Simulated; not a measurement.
The elements of this relaxed trial crystal are hidden behind letters.

```
lattice vectors (Å)
   3.0311    0.0000    0.0000
  -1.5155    2.6250    0.0000
   0.0000    0.0000   13.0433
fractional positions
X 0.6667 0.3333 0.2500
X 0.3333 0.6667 0.7500
Z 0.0000 0.0000 0.5000
Z 0.0000 0.0000 0.0000
Q 0.3333 0.6667 0.3989
Q 0.6667 0.3333 0.6011
Q 0.6667 0.3333 0.8989
Q 0.3333 0.6667 0.1011
```

Method: DFT PBE, scalar-relativistic, plane waves, PAW. The final run on the 8-atom cell used 420 eV, a Γ-centred 12×12×4 mesh, 0.10 eV smearing and no spin polarisation.

```
Space group                                : P6_3/mmc (No. 194)
Conventional cell                          : a = 3.031 Å, c = 13.043 Å
Volume per atom                            : 12.97 Å³
Density                                    : 8.07 g/cm³
Energy over the elements                   : −1.80 eV/atom
Gap on the 12×12×4 mesh of the 8-atom cell : 0 eV (a metal)
```

Energies are uncorrected and count from the elements' standard states at the same level.

Question: X is an s-block element of period 4, Z is a d-block element of period 6 and Q is a p-block element of period 2. Which elements are they?

Answer: X = K, Z = Ta, Q = O, so the formula is KTaO2. Density times volume gives a mean mass of 8.07 × 12.97/1.6605 = 63.0 u per atom, and this set has 63.0 u. K is surrounded by 6 O at 2.61 Å, 6 K at 3.03 Å and 6 Ta at 3.70 Å; Ta is surrounded by 6 O at 2.19 Å, 6 Ta at 3.03 Å and 6 K at 3.70 Å; around O lie 3 Ta at 2.19 Å and 3 K at 2.61 Å. Other sets within the hints have nearly the same mass, so mass alone doesn't settle it; this one was computed.

These runs have no spin–orbit coupling, which can matter for Ta. A structure relaxed within its symmetry needn't be a true minimum. Another cell of KTaO2 relaxed alike, in P6_3/mmc, lies 200 meV/atom lower, so this cell isn't the stable form at this level.

Wall times with 8 atoms in the input, where recorded: PBE single point (3 runs), 8.8 to 30 s each; PBE cell relaxation (3 runs), 61 s to 2.7 min each. They ran on one thread of Intel Xeon at 2.5 GHz (Skylake/Cascade Lake). Launch command: `dft run input.yaml --threads 1 --pin off --max-ram 2560MiB --backend cpu --events-out ev --progress --plain --runs-dir out`. This isn't a like-for-like benchmark. The hosts were shared, and the program was a development build.
